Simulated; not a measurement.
AgF in the zincblende structure was relaxed with 5 functionals in a PAW code, cell and atoms free, the symmetry of the start kept (meshes: PBE 10×10×10, r2SCAN 8×8×8, PBEsol 8×8×8, LDA 8×8×8, HSE06 6×6×6). No spin polarisation and no zero-point or thermal motion; the cell was built from a prototype and may be hypothetical.

The r2SCAN result:
```
CELL_PARAMETERS angstrom
0.00000 2.67418 2.67418
2.67418 0.00000 2.67418
2.67418 2.67418 0.00000
ATOMIC_POSITIONS crystal
Ag 0.00000 0.00000 0.00000
F 0.25000 0.25000 0.25000
```

It is cubic, F-43m (No. 216); a = 5.348 Å in the conventional setting, 19.12 Å³ an atom. Around Ag lie 4 F at 2.32 Å; around F lie 4 Ag at 2.32 Å.

Task: Order the functionals by the relaxed volume, smallest first.
A. PBEsol
B. r2SCAN
C. HSE06
D. LDA
E. PBE

Result: D (17.56 Å³/atom), A (18.84 Å³/atom), B (19.12 Å³/atom), C (20.11 Å³/atom), E (20.42 Å³/atom).

Task: How does the cell change with PBEsol?

Result: a = 5.322 Å; the volume differs by -1.5 % from r2SCAN's. Around Ag lie 4 F at 2.30 Å; around F lie 4 Ag at 2.30 Å.

Task: How does the cell change with LDA?

Result: a = 5.198 Å; the volume differs by -8.2 % from r2SCAN's. Ag has 4 F at 2.25 Å; F has 4 Ag at 2.25 Å.

Task: Held at the r2SCAN cell, what mean stress do LDA and PBE find, and does its sign point to their own minimum?

Result: Yes. LDA -4.27 GPa, and its relaxed volume is -8.2 % from r2SCAN's; PBE +3.00 GPa, and its relaxed volume is +6.8 % from r2SCAN's. Compression counts positive, so a positive stress asks for a larger cell.

Wall times with 2 atoms in the input: LDA single point, 1.7 s; PBE band structure, 2.1 s; PBEsol relaxation, 6.9 s; LDA relaxation, 7.2 s; r2SCAN relaxation, 12 s; PBE relaxation, 24 s; HSE06 relaxation, 79 s. They ran on 2 threads of Arm Neoverse V2. Launch command: `dft run input.yaml --threads 2 --pin off --max-ram 2211MiB --backend cpu --events-out ev --progress --plain --runs-dir out`. Each time covers all that its run computed. The hosts were shared, and the program was a development build.
